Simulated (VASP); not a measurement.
# Pd: energy at fixed spin moment, by functional and volume against the source cell

Pd, P6_3/mmc (no. 194), 2 atoms in the cell.

| Functional | Volume against the source cell | Cell | Moment left free (muB per cell) | Energy at the first moment above zero (meV/atom) | Time (s) |
|---|---|---|---|---|---|
| PBE | 0.94 | volume scaled by 0.94 | 0.82 | -0.7 | 237 |
| PBE | 1 | as given | 0.87 | -0.9 | 217 |
| LDA | 1 | as given | 0.80 | -0.5 | 228 |
| LDA | 1.06 | volume scaled by 1.06 | 0.86 | -0.7 | 264 |

Limits: Only the total moment is fixed, so points can lie on different arrangements of the site moments.

## Input of the first row

INCAR.step1:
```
ALGO = Normal ; EDIFF = 1E-7
ENCUT = 450 ; GGA = PE
ISIF = 2 ; ISMEAR = 1
ISPIN = 2 ; LASPH = T
LCHARG = F ; LMAXMIX = 4
LORBIT = 11 ; LREAL = F
LWAVE = F ; MAGMOM = 0 0
NELM = 200 ; NUPDOWN = 0.0
PREC = Accurate ; SIGMA = 0.1
```

INCAR.step2, as INCAR.step1 but for:
```
- MAGMOM = 0 0
- NUPDOWN = 0.0
+ MAGMOM = 0.13 0.13
+ NUPDOWN = 0.26
```

INCAR.step3 to INCAR.step9 change the same tags again: MAGMOM = 0.26 0.26, 0.39 0.39, 0.52 0.52, 0.65 0.65, 0.78 0.78, 0.91 0.91, 1.04 1.04; NUPDOWN = 0.52, 0.78, 1.04, 1.3, 1.56, 1.82, 2.08.

INCAR.step10, as INCAR.step9 but for:
```
- NUPDOWN = 2.08
```

KPOINTS:
```
k-points
0
Gamma
  17 17 9
```

POSCAR:
```
Pd
1.0
    2.7268396102      0.0000000000      0.0000000000
   -1.3634198051      2.3615123745      0.0000000000
    0.0000000000      0.0000000000      4.5343992815
Pd
2
Direct
    0.3333333333      0.6666666667      0.2500000000
    0.6666666667      0.3333333333      0.7500000000
```

Commands (each step's output is kept before the next begins):
```
cat potpaw_PBE.64/Pd/POTCAR > POTCAR
cp INCAR.step1 INCAR
mpirun -np 4 vasp_std > vasp.out
rm WAVECAR CHG
cp INCAR.step2 INCAR
mpirun -np 4 vasp_std > vasp.out
rm WAVECAR CHG
cp INCAR.step3 INCAR
mpirun -np 4 vasp_std > vasp.out
rm WAVECAR CHG
cp INCAR.step4 INCAR
mpirun -np 4 vasp_std > vasp.out
rm WAVECAR CHG
cp INCAR.step5 INCAR
mpirun -np 4 vasp_std > vasp.out
rm WAVECAR CHG
cp INCAR.step6 INCAR
mpirun -np 4 vasp_std > vasp.out
rm WAVECAR CHG
cp INCAR.step7 INCAR
mpirun -np 4 vasp_std > vasp.out
rm WAVECAR CHG
cp INCAR.step8 INCAR
mpirun -np 4 vasp_std > vasp.out
rm WAVECAR CHG
cp INCAR.step9 INCAR
mpirun -np 4 vasp_std > vasp.out
rm WAVECAR CHG
cp INCAR.step10 INCAR
mpirun -np 4 vasp_std > vasp.out
```

VASP 6.6.1 took 237 s on 4 cores (Intel Xeon Platinum 8559C (Emerald Rapids)), a shared host.
